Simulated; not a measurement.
Computed with DFT PBE, scalar-relativistic, plane waves, PAW. Several structures of Te₃F were relaxed, and the powder pattern of one of them was computed from 10° to 70° in 2θ (λ = 1.5406 Å; lines under 1 % are left out).

Cu Kα1 powder pattern (kinematic, no thermal factors).
2θ (°) (relative intensity): 14.28 (84), 18.26 (37), 23.26 (25), 25.94 (8), 28.79 (5), 29.73 (100), 34.31 (10), 37.01 (45), 39.14 (67), 39.86 (26), 41.57 (9), 43.80 (12), 44.18 (9), 47.56 (5), 47.82 (6), 51.36 (7), 51.61 (8), 53.35 (15), 55.52 (10), 56.87 (2), 58.65 (19), 58.96 (2), 59.64 (4), 60.25 (2), 61.75 (2), 61.97 (5), 62.27 (24), 62.93 (1), 64.98 (2), 66.13 (4), 68.12 (26), 69.81 (2)

Task: Which structure gives it?
1. Space group Pm-3m (No. 221), cubic, a = 4.539 Å. Around Te lie 4 F at 3.21 Å and 8 Te at 3.21 Å; F is surrounded by 12 Te at 3.21 Å (long against covalent radii, as for large ions).
2. Space group P4mm (No. 99), tetragonal, a = 4.853 Å, c = 6.196 Å. Te on a site of symmetry 2mm has 2 Te at 3.00 Å, 2 F at 3.31 Å and 4 Te at 3.43 Å; Te on a site of symmetry 4mm has 1 F at 2.19 Å and 4 Te at 3.00 Å; F is surrounded by 1 Te at 2.19 Å and 4 Te at 3.31 Å.
3. Space group P6_3/mmc (No. 194), hexagonal, a = 7.144 Å, c = 4.407 Å. Around Te lie 2 F at 2.85 Å and 6 Te at 3.14–3.20 Å; F is surrounded by 6 Te at 2.85 Å (long against covalent radii, as for large ions).

Result: 2. Its strongest line, at 2θ = 29.73°, has d = λ/(2 sin θ) = 3.002 Å and is the (1 1 1) reflection of the conventional P4mm cell with a = 4.853 Å, c = 6.196 Å. The others have their strongest lines at 34.2° (1); 35.4° (3).

The cells needn't be stable.
